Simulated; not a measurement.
Molecular dynamics on a 2×2×1 supercell (16 atoms) of Ga2PN (ordering on wurtzite), relaxed with r2SCAN. Forces come from PBEsol in a plane-wave code: a Nosé-Hoover thermostat at fixed volume, 100 K, steps of 2 fs. Classical nuclei, no spin polarisation; a few dozen steps show the first response, not equilibrium. The structure comes from a prototype and may be hypothetical.

```yaml
crystal:
  lattice:
    - [7.0272949715, 0.0, 0.0]
    - [-3.5136474857, 6.0858159652, 0.0]
    - [0.0, 0.0, 5.8368505508]
  atoms:
    - { symbol: "N", position: [0.3333333333, 0.1666666667, -0.0015350822] }
    - { symbol: P, position: [0.1666666667, 0.3333333333, 0.4958318141] }
    - { symbol: Ga, position: [0.3333333333, 0.1666666667, 0.6632244454] }
    - { symbol: Ga, position: [0.1666666667, 0.3333333333, 0.0924788227] }
    - { symbol: "N", position: [0.3333333333, 0.6666666667, -0.0015350822] }
    - { symbol: P, position: [0.1666666667, 0.8333333333, 0.4958318141] }
    - { symbol: Ga, position: [0.3333333333, 0.6666666667, 0.6632244454] }
    - { symbol: Ga, position: [0.1666666667, 0.8333333333, 0.0924788227] }
    - { symbol: "N", position: [0.8333333333, 0.1666666667, -0.0015350822] }
    - { symbol: P, position: [0.6666666667, 0.3333333333, 0.4958318141] }
    - { symbol: Ga, position: [0.8333333333, 0.1666666667, 0.6632244454] }
    - { symbol: Ga, position: [0.6666666667, 0.3333333333, 0.0924788227] }
    - { symbol: "N", position: [0.8333333333, 0.6666666667, -0.0015350822] }
    - { symbol: P, position: [0.6666666667, 0.8333333333, 0.4958318141] }
    - { symbol: Ga, position: [0.8333333333, 0.6666666667, 0.6632244454] }
    - { symbol: Ga, position: [0.6666666667, 0.8333333333, 0.0924788227] }
kpoints:
  mp_grid: { grid: [3, 3, 2] }
hamiltonian:
  xc: pbesol
scf:
  occupations: { method: fermi_dirac, width: 0.02 }
md:
  ensemble: nvt_nose_hoover
  temperature: 100
  timestep: 2.0
  n_steps: 30
  initial_velocities: maxwell_boltzmann
  seed: 6357
```

Run as `dft run input.yaml --threads 4 --pin off --max-ram 3686MiB --backend cpu --events-out ev --progress --plain --runs-dir out`. It took 3.6 min on 4 threads of Arm Neoverse N1, on a shared host, load about 0.8 per core; peak host memory 0.88 GiB.

Problem. How do temperature and energy develop?

Solution. The temperature starts at 100 K, is lowest at step 12 (32 K, 24 fs) and ends at 38 K. The thermostat hasn't had time to restore it. The atoms start on their lattice sites with kinetic energy alone, so much of it first passes into potential energy. By the last step the atoms have moved 0.06 Å in the root mean square, the drift of the whole cell taken out, 0.11 Å at most.

| step | t (fs) | T (K) | free energy F from step 0 (meV/atom) | kinetic energy (meV/atom) | largest force (eV/Å) |
| --- | --- | --- | --- | --- | --- |
| 0 | 0 | 100 | 0.0 | 12.1 | 0.09 |
| 1 | 2 | 99 | 0.2 | 11.9 | 0.15 |
| 2 | 4 | 94 | 0.7 | 11.5 | 0.23 |
| 3 | 6 | 88 | 1.4 | 10.7 | 0.33 |
| 4 | 8 | 80 | 2.4 | 9.7 | 0.42 |
| 5 | 10 | 71 | 3.5 | 8.6 | 0.50 |
| 6 | 12 | 61 | 4.7 | 7.5 | 0.58 |
| 7 | 14 | 52 | 5.8 | 6.4 | 0.64 |
| 8 | 16 | 45 | 6.8 | 5.4 | 0.68 |
| 9 | 18 | 38 | 7.5 | 4.6 | 0.71 |
| 10 | 20 | 34 | 8.1 | 4.1 | 0.72 |
| 11 | 22 | 32 | 8.3 | 3.9 | 0.72 |
| 12 | 24 | 32 | 8.4 | 3.8 | 0.69 |
| 13 | 26 | 33 | 8.2 | 4.0 | 0.65 |
| 14 | 28 | 36 | 7.9 | 4.3 | 0.59 |
| 15 | 30 | 40 | 7.5 | 4.8 | 0.53 |
| 16 | 32 | 44 | 7.0 | 5.3 | 0.52 |
| 17 | 34 | 47 | 6.6 | 5.8 | 0.51 |
| 18 | 36 | 51 | 6.2 | 6.2 | 0.52 |
| 19 | 38 | 54 | 5.9 | 6.5 | 0.56 |
| 20 | 40 | 56 | 5.6 | 6.8 | 0.60 |
| 21 | 42 | 57 | 5.5 | 7.0 | 0.63 |
| 22 | 44 | 58 | 5.5 | 7.0 | 0.65 |
| 23 | 46 | 58 | 5.6 | 7.0 | 0.67 |
| 24 | 48 | 57 | 5.8 | 6.9 | 0.68 |
| 25 | 50 | 55 | 6.1 | 6.6 | 0.68 |
| 26 | 52 | 52 | 6.5 | 6.3 | 0.67 |
| 27 | 54 | 49 | 6.9 | 5.9 | 0.66 |
| 28 | 56 | 45 | 7.4 | 5.5 | 0.64 |
| 29 | 58 | 41 | 8.0 | 5.0 | 0.62 |
| 30 | 60 | 38 | 8.4 | 4.6 | 0.66 |

Positions (Å) and forces (eV/Å) at step 30:
```
N    1.854   1.023  -0.020    -0.638  -0.181  -0.044
P   -0.047   2.036   2.922    -0.035   0.126  -0.055
Ga   1.723   1.016   3.853     0.051   0.009   0.176
Ga   0.047   1.993   0.571    -0.146  -0.097  -0.135
N    0.022   3.984  -0.007     0.050   0.331   0.031
P   -1.767   5.080   2.868     0.297  -0.276   0.142
Ga   0.034   4.084   3.877    -0.134   0.001  -0.342
Ga  -1.714   5.049   0.507     0.033   0.116   0.199
N    5.262   0.961   0.020     0.062   0.374  -0.020
P    3.475   2.019   2.859    -0.189   0.330   0.137
Ga   5.190   1.062   3.923     0.496  -0.281  -0.160
Ga   3.514   2.038   0.527     0.365   0.030  -0.009
N    3.555   4.114  -0.014    -0.197  -0.530  -0.055
P    1.776   5.138   2.880     0.017  -0.342   0.259
Ga   3.518   4.043   3.865    -0.179   0.248  -0.141
Ga   1.747   5.037   0.539     0.148   0.142   0.017
```
